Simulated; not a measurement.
The calculation used an electronic-structure code, DFT PBE, scalar-relativistic, plane waves, PAW. Settings: cutoff 420 eV, Γ-centred meshes spaced at most about 0.3 Å⁻¹, and about 0.25 Å⁻¹ or finer for metals (2π included), Gaussian smearing. No spin polarisation.

All energies are static (0 K, no zero-point motion).

Compare these two cells of Zn2GeO3, each relaxed at this level.

A.

```cif
data_structure
_symmetry_space_group_name_H-M 'P-4m2'
_symmetry_Int_Tables_number 115
_cell_length_a 3.0201
_cell_length_b 3.0201
_cell_length_c 8.9093
_cell_angle_alpha 90.000
_cell_angle_beta 90.000
_cell_angle_gamma 90.000
_cell_volume 81.26
loop_
_atom_site_label
_atom_site_type_symbol
_atom_site_symmetry_multiplicity
_atom_site_Wyckoff_symbol
_atom_site_fract_x
_atom_site_fract_y
_atom_site_fract_z
_atom_site_occupancy
Zn1 Zn 2 g 0.00000 0.50000 0.61811 1
Ge1 Ge 1 a 0.00000 0.00000 0.00000 1
O1 O 1 b 0.50000 0.50000 0.00000 1
O2 O 2 g 0.00000 0.50000 0.37454 1
```

B.

```cif
data_structure
_symmetry_space_group_name_H-M 'P4/mmm'
_symmetry_Int_Tables_number 123
_cell_length_a 2.8353
_cell_length_b 2.8353
_cell_length_c 9.2787
_cell_angle_alpha 90.000
_cell_angle_beta 90.000
_cell_angle_gamma 90.000
_cell_volume 74.59
loop_
_atom_site_label
_atom_site_type_symbol
_atom_site_symmetry_multiplicity
_atom_site_Wyckoff_symbol
_atom_site_fract_x
_atom_site_fract_y
_atom_site_fract_z
_atom_site_occupancy
Zn1 Zn 2 h 0.50000 0.50000 0.69965 1
Ge1 Ge 1 a 0.00000 0.00000 0.00000 1
O1 O 2 g 0.00000 0.00000 0.78185 1
O2 O 1 d 0.50000 0.50000 0.50000 1
```

Question: Which form is favoured at zero pressure, and by what margin per atom?

Answer: A is lower, by 136 meV/atom. A has space group P-4m2 (No. 115), 13.5 Å³/atom and no gap on its mesh; B has space group P4/mmm (No. 123), 12.4 Å³/atom and no gap. Counting O atoms around Ge and Zn (those within 1.25 times the shortest such distance or 1.15 times the sum of covalent radii; a plus sign parts nearer from farther groups), A has Zn 5, Ge 4 and B has Zn 1+4, Ge 2. Both come from invented guesses.

No dispersion correction is applied, so the spacing and binding between layers, chains or molecules are poorly described (P-4m2), and this can change margins and order among such cells. The zero gap of P-4m2, P4/mmm may come from the functional, which often closes small gaps. Cells relaxed within their symmetry can be saddle points.
